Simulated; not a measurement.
Theory: DFT PBE, scalar-relativistic, plane waves, PAW. Settings: cutoff 420 eV, Γ-centred meshes spaced at most about 0.3 Å⁻¹, and about 0.25 Å⁻¹ or finer for metals (2π included), Gaussian smearing. No spin polarisation.

Each guess is relaxed in cell and atoms at zero pressure, on a coarse mesh first where it starts far from rest and then on a converged one. The steps can't lower the symmetry of the start, but it can rise. Energies are static (0 K, no zero-point motion).

Two unrelaxed guesses for Ge3Te2S:

A.

```xyz
6
Lattice="3.9831 0.0000 0.0000 0.0000 3.9831 0.0000 0.0000 0.0000 8.6545" Properties=species:S:1:pos:R:3 pbc="T T T"
Ge    1.9915    0.0000    5.4095
Ge    0.0000    1.9915    3.2450
Ge    1.9915    1.9915    0.0000
Te    1.9915    0.0000    2.2728
Te    0.0000    1.9915    6.3817
S     0.0000    0.0000    0.0000
```

B.

```xyz
6
Lattice="6.7252 0.0000 0.0000 -3.3626 5.8242 0.0000 0.0000 0.0000 4.5627" Properties=species:S:1:pos:R:3 pbc="T T T"
Ge    3.3626    0.0000    2.2814
Ge   -1.6813    2.9121    2.2814
Ge    1.6813    2.9121    2.2814
Te    0.0000    3.8828    2.2814
Te    3.3627    1.9414    2.2814
S     0.0000    0.0000    2.2814
```

Task: Where do they end, and which end is lower?

Result: A ends lower, by 0.67 eV/atom. A: P-4m2 at 22.9 Å³/atom → P-4m2 at 26.1 Å³/atom; B: P6/mmm at 29.8 Å³/atom → P6/mmm at 39.9 Å³/atom. Counting Ge or Te atoms around S (for each partner element, those within 1.25 times its shortest distance or 1.15 times the sum of covalent radii, where it is the nearest in units of that sum or under 1.3; a plus sign parts groups by distance over the sum of covalent radii; the shortest distance is added where it exceeds 1.18 times the sum of covalent radii), the end of A has S 4 from 2.9 Å and the end of B has S 6+12 from 5.0 Å. The end of B holds Te–Te chains (shortest 2.79 Å); in the end of A the shortest Te–Te distance is 4.06 Å. End of A. Conventional cell: a = 4.055 Å, c = 9.507 Å. Ge on a site of symmetry 2mm is surrounded by 5 Te at 2.79–2.92 Å; Te is surrounded by 5 Ge at 2.79–2.92 Å; S has 4 Ge at 2.87 Å; 1 more site not described. End of B. Conventional cell: a = 9.952 Å, c = 2.791 Å. Ge has 2 Ge at 2.79 Å and 2 Te at 2.87 Å; Te is surrounded by 2 Te at 2.79 Å and 3 Ge at 2.87 Å; around S lie 2 S at 2.79 Å.

Ends held by symmetry can be saddle points. Even the lowest of the cells shown lies +0.13 eV/atom against the elements. Weakly bound directions are ill-defined at this level, which has no dispersion term (P-4m2), and this can change margins and order among such cells. These runs have no spin–orbit coupling, which can matter for Te. Some types were kept out of the candidates beforehand, so the set may lack a known form.
